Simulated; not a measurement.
Theory: DFT PBE, scalar-relativistic, plane waves, PAW. All cells share a 420 eV cutoff and Γ-centred k meshes spaced about 0.3 Å⁻¹ or finer (0.25 for metals, 2π included). No spin polarisation in the final relaxations.

These are static total energies at zero pressure. All come from trial cells, and lower structures may exist.

Task: These unrelaxed guesses for GaSb3 are each relaxed within their symmetry. Order them by the energy at which they end, lowest first.
A.

```xyz
4
Lattice="-2.6005 2.6005 4.5527 2.6005 -2.6005 4.5527 2.6005 2.6005 -4.5527" Properties=species:S:1:pos:R:3 pbc="T T T"
Ga    0.0000    0.0000    4.5527
Sb    0.0000    2.6005    0.0000
Sb    2.6005    0.0000    0.0000
Sb    0.0000    0.0000    0.0000
```

B.

```xyz
4
Lattice="4.2000 0.0000 0.0000 -2.1000 3.6373 0.0000 0.0000 0.0000 7.2000" Properties=species:S:1:pos:R:3 pbc="T T T"
Ga    0.0000    2.4249    0.9432
Sb    0.0000    0.0000    0.0000
Sb    0.0000    2.4249    3.6216
Sb    2.1000    1.2124    5.0184
```

C.

```xyz
8
Lattice="4.2200 0.0000 0.0000 -2.1100 3.6546 0.0000 0.0000 0.0000 14.4000" Properties=species:S:1:pos:R:3 pbc="T T T"
Ga    0.0000    2.4364    0.9000
Ga    2.1100    1.2182    4.4496
Sb    0.0000    0.0000    0.0000
Sb    0.0000    2.4364    3.5496
Sb    2.1100    1.2182    7.0992
Sb    0.0000    0.0000    8.4960
Sb    0.0000    2.4364   10.6992
Sb    2.1100    1.2182   12.1968
```

D.

```xyz
16
Lattice="-4.6950 4.6950 4.6950 4.6950 -4.6950 4.6950 4.6950 4.6950 -4.6950" Properties=species:S:1:pos:R:3 pbc="T T T"
Ga   -2.3475    2.3475    2.3475
Ga    2.3475   -2.3475    2.3475
Ga    2.3475    2.3475    2.3475
Ga    2.3475    2.3475   -2.3475
Sb    0.0000    3.1457    1.4836
Sb    4.6950   -1.5493    3.2114
Sb   -1.5493    3.2114    4.6950
Sb    1.4836    0.0000    6.2444
Sb    1.5494    3.2114    4.6950
Sb    4.6950    1.5494    3.2114
Sb    0.0000    6.2443    1.4836
Sb    1.4836    0.0000    3.1457
Sb    3.2114    4.6950    1.5494
Sb    6.2444    1.4836    0.0000
Sb    3.2114    4.6950   -1.5494
Sb    3.1457    1.4836    0.0000
```

Result: C (ends in P3m1, 0 meV/atom), B (ends in P3m1, 25 meV/atom), A (ends in Im-3m, 89 meV/atom), D (ends in Im-3, 137 meV/atom).

These runs have no spin–orbit coupling, which can matter for Sb. Cells relaxed within their symmetry can be saddle points. Some candidate types were left out of the draw beforehand, so a known form may be missing.

Time and hardware: 8 of the runs behind this (PBE cell relaxation; inputs of 4 to 16 atoms) took 14 s to 3.3 min of wall time each (median 45 s), on one thread of Intel Xeon 6975P-C (Granite Rapids). Launch command: `dft run input.yaml --threads 1 --pin off --max-ram 2560MiB --backend cpu --events-out ev --progress --plain --runs-dir out`. The hosts were shared, and the program was a development build.
